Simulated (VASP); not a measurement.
SnS, 2 atoms in the cell. The structure is cubic, space group Pm-3m (No. 221). The conventional cell has a = 3.663 Å, b = 3.663 Å, c = 3.663 Å, α = 90.00°, β = 90.00°, γ = 90.00°. Sn (site symmetry m-3m) is surrounded by 8 S at 3.17 Å. S (site symmetry m-3m) is surrounded by 8 Sn at 3.17 Å. The cell was built by a generator and needn't be a form met in nature.

* Program: VASP 6.6.1
* Task: relaxation of cell and atoms
* Functional: AM05
* Potentials or basis: VASP PAW PBE potentials, release 64 (Sn_d, S)
* Cutoff: 600 eV
* k mesh: 7 × 7 × 7
* Occupations: fermi-dirac, width 0.05 eV
* Spin: no spin polarisation
* Further INCAR settings: ALGO = Normal; EDIFF = 1e-06; IBRION = 2; EDIFFG = -0.02; NSW = 40; ISIF = 3

Potentials or basis: VASP PAW PBE potentials, release 64 (Sn_d, S).

The run is started by

```sh
$ cat potpaw_PBE.64/Sn_d/POTCAR potpaw_PBE.64/S/POTCAR > POTCAR
$ mpirun -np 1 vasp_std > vasp.out
```

Hardware: 1 thread of Intel(R) Xeon(R) Platinum 8488C (Sapphire Rapids) (shared host).

Task: Estimate the wall time of this run.

Result: Run time: 26 s on 1 thread of Intel(R) Xeon(R) Platinum 8488C (Sapphire Rapids) (shared host), peak memory 0.17 GiB. Counts: scf iterations 27, k points 20, ion steps 3.
